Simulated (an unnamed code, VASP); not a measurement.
# Cross-check of TaN (TaN(100) slab) between VASP and the unnamed code

Wanted: the spread between two codes on one cell, functional and k mesh. The cell is taken from a series of runs on this material, whose earlier steps may have relaxed, scaled, displaced or heated it; both programs get it as it stands.

Calculated with the unnamed code; plane waves, with VASP 6.6.1 beside it; PBEsol.

## 1. Starting point

The cell holds 48 atoms: 24 N and 24 Ta. Cell: a = 6.251 Å, b = 6.251 Å, c = 26.050 Å, α = 90.0°, β = 90.0°, γ = 90.0°. It derives from TaN. Slab of TaN cut on (1 0 0), 11.0 A thick, 2 x 2 surface cells, both faces free; (so at first; earlier steps may have moved the atoms). Lattice constants are starting values near those of PBE. Vacuum lies along c.

Structure file:

```cif
data_structure
_symmetry_space_group_name_H-M 'P 1'
_symmetry_Int_Tables_number 1
_cell_length_a 6.2508
_cell_length_b 6.2508
_cell_length_c 26.0500
_cell_angle_alpha 90.000
_cell_angle_beta 90.000
_cell_angle_gamma 90.000
_cell_volume 1017.85
loop_
_atom_site_label
_atom_site_type_symbol
_atom_site_fract_x
_atom_site_fract_y
_atom_site_fract_z
_atom_site_occupancy
N1 N 0.00000 0.00000 0.27632 1
N2 N 0.25000 0.25000 0.37423 1
N3 N 0.00000 0.00000 0.45082 1
N4 N 0.25000 0.25000 0.54918 1
N5 N 0.00000 0.00000 0.62577 1
N6 N 0.25000 0.25000 0.72368 1
N7 N 0.00000 0.50000 0.27632 1
N8 N 0.25000 0.75000 0.37423 1
N9 N 0.00000 0.50000 0.45082 1
N10 N 0.25000 0.75000 0.54918 1
N11 N 0.00000 0.50000 0.62577 1
N12 N 0.25000 0.75000 0.72368 1
N13 N 0.50000 0.00000 0.27632 1
N14 N 0.75000 0.25000 0.37423 1
N15 N 0.50000 0.00000 0.45082 1
N16 N 0.75000 0.25000 0.54918 1
N17 N 0.50000 0.00000 0.62577 1
N18 N 0.75000 0.25000 0.72368 1
N19 N 0.50000 0.50000 0.27632 1
N20 N 0.75000 0.75000 0.37423 1
N21 N 0.50000 0.50000 0.45082 1
N22 N 0.75000 0.75000 0.54918 1
N23 N 0.50000 0.50000 0.62577 1
N24 N 0.75000 0.75000 0.72368 1
Ta25 Ta 0.25000 0.25000 0.29125 1
Ta26 Ta 0.00000 0.00000 0.36553 1
Ta27 Ta 0.25000 0.25000 0.46249 1
Ta28 Ta 0.00000 0.00000 0.53751 1
Ta29 Ta 0.25000 0.25000 0.63447 1
Ta30 Ta 0.00000 0.00000 0.70875 1
Ta31 Ta 0.25000 0.75000 0.29125 1
Ta32 Ta 0.00000 0.50000 0.36553 1
Ta33 Ta 0.25000 0.75000 0.46249 1
Ta34 Ta 0.00000 0.50000 0.53751 1
Ta35 Ta 0.25000 0.75000 0.63447 1
Ta36 Ta 0.00000 0.50000 0.70875 1
Ta37 Ta 0.75000 0.25000 0.29125 1
Ta38 Ta 0.50000 0.00000 0.36553 1
Ta39 Ta 0.75000 0.25000 0.46249 1
Ta40 Ta 0.50000 0.00000 0.53751 1
Ta41 Ta 0.75000 0.25000 0.63447 1
Ta42 Ta 0.50000 0.00000 0.70875 1
Ta43 Ta 0.75000 0.75000 0.29125 1
Ta44 Ta 0.50000 0.50000 0.36553 1
Ta45 Ta 0.75000 0.75000 0.46249 1
Ta46 Ta 0.50000 0.50000 0.53751 1
Ta47 Ta 0.75000 0.75000 0.63447 1
Ta48 Ta 0.50000 0.50000 0.70875 1
```

## 2. VASP: single point, PBEsol

With cell and atoms fixed, the geometry can't cause a difference; cores, projectors, grids and the points listed under the comparison can.

Lines of VASP's logs that name or quote its potential files are left out.

INCAR

```
SYSTEM = TaN
PREC = Accurate
ENCUT = 520
EDIFF = 1E-06
NELM = 120
ISMEAR = -1
SIGMA = 0.1
LREAL = Auto
ALGO = Normal
GGA = PS
NBANDS = 232
LASPH = .TRUE.
LORBIT = 11
LWAVE = .FALSE.
LCHARG = .FALSE.
ISIF = 2
GGA_COMPAT = .FALSE.
KPAR = 8
```

POSCAR

```
TaN
1.0
    6.2508200000      0.0000000000      0.0000000000
    0.0000000000      6.2508200000      0.0000000000
    0.0000000000      0.0000000000     26.0500000000
N Ta
24 24
Direct
    0.0000000000      0.0000000000      0.2763200000
    0.2500000000      0.2500000000      0.3742300000
    0.0000000000      0.0000000000      0.4508200000
    0.2500000000      0.2500000000      0.5491800000
    0.0000000000      0.0000000000      0.6257700000
    0.2500000000      0.2500000000      0.7236800000
    0.0000000000      0.5000000000      0.2763200000
    0.2500000000      0.7500000000      0.3742300000
    0.0000000000      0.5000000000      0.4508200000
    0.2500000000      0.7500000000      0.5491800000
    0.0000000000      0.5000000000      0.6257700000
    0.2500000000      0.7500000000      0.7236800000
    0.5000000000      0.0000000000      0.2763200000
    0.7500000000      0.2500000000      0.3742300000
    0.5000000000      0.0000000000      0.4508200000
    0.7500000000      0.2500000000      0.5491800000
    0.5000000000      0.0000000000      0.6257700000
    0.7500000000      0.2500000000      0.7236800000
    0.5000000000      0.5000000000      0.2763200000
    0.7500000000      0.7500000000      0.3742300000
    0.5000000000      0.5000000000      0.4508200000
    0.7500000000      0.7500000000      0.5491800000
    0.5000000000      0.5000000000      0.6257700000
    0.7500000000      0.7500000000      0.7236800000
    0.2500000000      0.2500000000      0.2912500000
    0.0000000000      0.0000000000      0.3655300000
    0.2500000000      0.2500000000      0.4624900000
    0.0000000000      0.0000000000      0.5375100000
    0.2500000000      0.2500000000      0.6344700000
    0.0000000000      0.0000000000      0.7087500000
    0.2500000000      0.7500000000      0.2912500000
    0.0000000000      0.5000000000      0.3655300000
    0.2500000000      0.7500000000      0.4624900000
    0.0000000000      0.5000000000      0.5375100000
    0.2500000000      0.7500000000      0.6344700000
    0.0000000000      0.5000000000      0.7087500000
    0.7500000000      0.2500000000      0.2912500000
    0.5000000000      0.0000000000      0.3655300000
    0.7500000000      0.2500000000      0.4624900000
    0.5000000000      0.0000000000      0.5375100000
    0.7500000000      0.2500000000      0.6344700000
    0.5000000000      0.0000000000      0.7087500000
    0.7500000000      0.7500000000      0.2912500000
    0.5000000000      0.5000000000      0.3655300000
    0.7500000000      0.7500000000      0.4624900000
    0.5000000000      0.5000000000      0.5375100000
    0.7500000000      0.7500000000      0.6344700000
    0.5000000000      0.5000000000      0.7087500000
```

KPOINTS

```
Automatic mesh
0
Gamma
6 6 1
0 0 0
```

Potentials, in the order of the species: N and Ta_pv (PBE family, release 64).

The run is started by

```sh
$ mpirun -np 8 vasp_std
```

Numbers of over 12 decimals in the logs are rounded to 6 here.

The log of the run:

```text
[banner, memory and clock lines left out]
running    8 mpi-ranks, on    1 nodes
[...]
|                                                                             |
|           W    W    AA    RRRRR   N    N  II  N    N   GGGG   !!!           |
|           W    W   A  A   R    R  NN   N  II  NN   N  G    G  !!!           |
|           W    W  A    A  R    R  N N  N  II  N N  N  G       !!!           |
|           W WW W  AAAAAA  RRRRR   N  N N  II  N  N N  G  GGG   !            |
|           WW  WW  A    A  R   R   N   NN  II  N   NN  G    G                |
|           W    W  A    A  R    R  N    N  II  N    N   GGGG   !!!           |
|                                                                             |
|     For optimal performance we recommend to set                             |
|       NCORE = 2 up to number-of-cores-per-socket                            |
|     NCORE specifies how many cores store one orbital (NPAR=cpu/NCORE).      |
|     This setting can greatly improve the performance of VASP for DFT.       |
[...]
|                                                                             |
|     You enforced a specific xc type in the INCAR file but a different       |
|     [... a line on the potential file left out ...]
|     I HOPE YOU KNOW WHAT YOU ARE DOING!                                     |
|                                                                             |

 LDA part: xc-table for (Slater+PW92), standard interpolation
 POSCAR, INCAR and KPOINTS ok, starting setup
[...]
entering main loop
       N       E                     dE             d eps       ncg     rms          rms(c)
DAV:   1     0.403669672299E+04    0.40367E+04   -0.21104E+05  5424   0.158E+03
DAV:   2    -0.272922112838E+03   -0.43096E+04   -0.42014E+04  5432   0.459E+02
DAV:   3    -0.603888349067E+03   -0.33097E+03   -0.32454E+03  5856   0.117E+02
DAV:   4    -0.618703840722E+03   -0.14815E+02   -0.14550E+02  5696   0.240E+01
[...]
DAV:  27    -0.551196428063E+03   -0.21890E-04   -0.22464E-06  3672   0.181E-03    0.799E-04
DAV:  28    -0.551196430533E+03   -0.24700E-05   -0.24813E-07  3400   0.102E-03    0.435E-04
DAV:  29    -0.551196431216E+03   -0.68272E-06   -0.84136E-08  3208   0.477E-04
   1 F= -.55119643E+03 E0= -.55086977E+03  d E =-.653321E+00
```

Parts of OUTCAR (step 2):

```text
  Total      -81.8956648    -81.8956648    -27.1381793      0.0000000      0.0000000      0.0000000
  in kB     -128.9109418   -128.9109418    -42.7178687      0.0000000      0.0000000      0.0000000
  external PRESSURE =    -100.1799174 kB  Pullay stress =       0.0000000 kB

 POSITION                                       TOTAL-FORCE (eV/Angst)
 -----------------------------------------------------------------------------------
      0.00000      0.00000      7.19814        -0.000000      0.000000      0.284892
      1.56271      1.56271      9.74869         0.000000     -0.000000     -0.208576
      0.00000      0.00000     11.74386        -0.000000     -0.000000      0.227974
      1.56271      1.56271     14.30614        -0.000000     -0.000000     -0.227974
      0.00000      0.00000     16.30131        -0.000000     -0.000000      0.208576
      1.56271      1.56271     18.85186         0.000000     -0.000000     -0.284892
      0.00000      3.12541      7.19814         0.000000      0.000000      0.284892
      1.56271      4.68811      9.74869        -0.000000      0.000000     -0.208576
      0.00000      3.12541     11.74386        -0.000000     -0.000000      0.227974
      1.56271      4.68811     14.30614        -0.000000      0.000000     -0.227974
      0.00000      3.12541     16.30131        -0.000000      0.000000      0.208576
      1.56271      4.68811     18.85186         0.000000      0.000000     -0.284892
      3.12541      0.00000      7.19814        -0.000000     -0.000000      0.284892
      4.68811      1.56271      9.74869         0.000000     -0.000000     -0.208576
[...]
-----------------------------------------------------------------------------------
    total drift:                                0.000000      0.000000     -0.000000

  FREE ENERGIE OF THE ION-ELECTRON SYSTEM (eV)
  ---------------------------------------------------
  free  energy   TOTEN  =      -551.1964312160 eV

  energy  without entropy=     -550.5431106012  energy(sigma->0) =     -550.86977091

[... 1 further part left out ...]
```

(Part 1 of 2 ends here.)

[Lines on the potential files, build, host, timing and source positions are cut from VASP's logs without a mark.]

[Logs are printed without paths, hosts, clocks, repeated set-up lines and the standing remarks that a program may print on its own settings, such as how far it seeks lower states.]

[Hosts, paths, dates, database ids (printed as entryN), source tags and the programs' standing remarks are cut or masked in the printed files.]

[VASP runs that did not converge can be left out without a line of their own.]
